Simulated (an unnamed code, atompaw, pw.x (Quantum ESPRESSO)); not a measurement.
# From atom to crystal: PAW (atompaw) potential for gadolinium

atompaw 4.2.0.5 input, output lines left out:

```
Gd 64
GGA-PBESOL scalarrelativistic loggrid 2001 logderivrange -6 5 276
6 6 5 4 0 0
6 1 0
5 2 1
4 3 7
0 0 0
c
c
c
c
v
v
c
c
c
v
v
c
c
v
v
3
2.95 2.25 2.50 2.60
n
n
y
3.5
n
y
1.55
n
bloechl gaussian
4 0 troulliermartins
```

Crystal test: fcc Gd in pw.x 7.5, no spin, 12³ k-points, Fermi–Dirac smearing 0.01 Ry, cutoffs 50/500 Ry. The reference is all-electron LAPW (unnamed code) with the same functional, mesh and smearing; V0 and B0 come from Birch–Murnaghan fits to the pressures at five volumes. Errors are pseudo minus all-electron; Δ is the rms difference of the E(V) curves that follow from these fits, minima aligned, over ±6 % about the mean V0. Mesh and smearing are coarse, so the numbers serve the comparison and aren't converged zero-temperature values; the lattice is a test structure that the element need not adopt. Spin polarisation and strong correlation are left out, which matters for this element.

All-electron: a0 = 4.740 Å (V0 = 26.63 Å³/atom), B0 = 16.8 GPa.

**Question.** How far does the potential miss the all-electron equation of state?

**Answer.** mean pressure error (GPa): -0.20; a0 (Å): 4.725; a0 error (%): -0.33; B0 error (%): +13.2; Δ (meV/atom): 1.1. This is a poor potential for the solid.

```csv
V (Å³/atom),P all-electron (GPa),P pseudo (GPa)
25.382,0.86,0.76
26.050,0.38,0.22
26.718,-0.05,-0.24
27.386,-0.45,-0.69
28.054,-0.81,-1.11
```

**Question.** At the middle volume, how do free energy and pressure move when the wave cutoff is lowered (ecutrho held at 500 Ry)?

**Answer.**

```csv
cutoff (Ry),shift of F (meV/atom),shift of P (GPa)
22,+701.3,-14.44
30,+97.1,-3.07
40,+5.2,-0.22
```

The run at the middle volume (72 k-points, 21 iterations) took about 52 s on one core of a shared host (Intel(R) Xeon(R) 6975P-C, 192 threads, 756 GiB, load 83).
